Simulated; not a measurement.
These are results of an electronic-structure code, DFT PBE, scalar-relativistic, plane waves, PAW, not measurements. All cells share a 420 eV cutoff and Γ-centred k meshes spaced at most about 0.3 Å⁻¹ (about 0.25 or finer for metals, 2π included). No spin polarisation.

Temperature and zero-point effects are left out.

Compare these two cells of Nb2SiO3, each relaxed at this level.

A.

```yaml
crystal:
  lattice:
    - [5.35828, 0.00000, 0.00000]
    - [0.00000, 5.33459, 0.00000]
    - [-0.65831, 0.00000, 5.27278]
  atoms:
    - { symbol: Nb, position: [0.33493, 0.08011, 0.71157] }
    - { symbol: Nb, position: [0.73815, 0.71014, 0.80656] }
    - { symbol: Nb, position: [0.33493, 0.91989, 0.21157] }
    - { symbol: Nb, position: [0.73815, 0.28986, 0.30656] }
    - { symbol: Si, position: [0.28141, 0.54865, 0.54836] }
    - { symbol: Si, position: [0.28141, 0.45135, 0.04836] }
    - { symbol: O, position: [0.06404, 0.90299, 0.87324] }
    - { symbol: O, position: [0.94053, 0.54204, 0.53566] }
    - { symbol: O, position: [0.06404, 0.09701, 0.37324] }
    - { symbol: O, position: [0.94053, 0.45796, 0.03566] }
    - { symbol: O, position: [0.64094, 0.99252, 0.52461] }
    - { symbol: O, position: [0.64094, 0.00748, 0.02461] }
```

B.

```yaml
crystal:
  lattice:
    - [3.00012, 0.00000, 0.00000]
    - [0.00000, 3.39514, 4.16896]
    - [0.00000, -3.39514, 4.16896]
  atoms:
    - { symbol: Nb, position: [0.50000, 0.47248, 0.47248] }
    - { symbol: Nb, position: [0.00000, 0.04145, 0.04145] }
    - { symbol: Si, position: [0.00000, 0.72086, 0.72086] }
    - { symbol: O, position: [0.00000, 0.29118, 0.29118] }
    - { symbol: O, position: [0.50000, 0.17769, 0.79634] }
    - { symbol: O, position: [0.50000, 0.79634, 0.17769] }
```

Question: Which is lower in energy, and by how much?

Answer: A is lower, by 103 meV/atom. A has space group Pc (No. 7), 12.6 Å³/atom and no gap on its mesh; B has space group Amm2 (No. 38), 14.2 Å³/atom and no gap. The shortest distance is 1.82 Å (Si–O) in A and 2.03 Å (Nb–O) in B. The denser one is the lower, and pressure would at first widen the difference. In A, around Nb on its first site lie 4 O at 2.01–2.22 Å, 2 Si at 2.65–2.71 Å, 3 Nb at 2.79–2.92 Å and 1 Si at 2.97 Å; Si is surrounded by 1 O at 1.82 Å, 3 Nb at 2.65–2.79 Å, 2 Si at 2.71 Å, 1 O at 2.79 Å, 1 O at 2.90 Å, 1 Nb at 2.97 Å and 1 O at 3.07 Å; around O on its first site lie 2 Nb at 2.01–2.02 Å and 1 Nb at 2.17 Å; 3 more sites not described. In B, Nb on its first site has 4 O at 2.10–2.13 Å, 2 Si at 2.56 Å and 2 Nb at 3.00 Å; Si has 3 Nb at 2.56–2.67 Å; O on a site of symmetry mm2 is surrounded by 3 Nb at 2.08–2.13 Å; 2 more sites not described. Both come from invented guesses.

A magnetic state wasn't ruled out in cells without spin, among them Pc, Amm2. Cells relaxed within their symmetry can be saddle points.
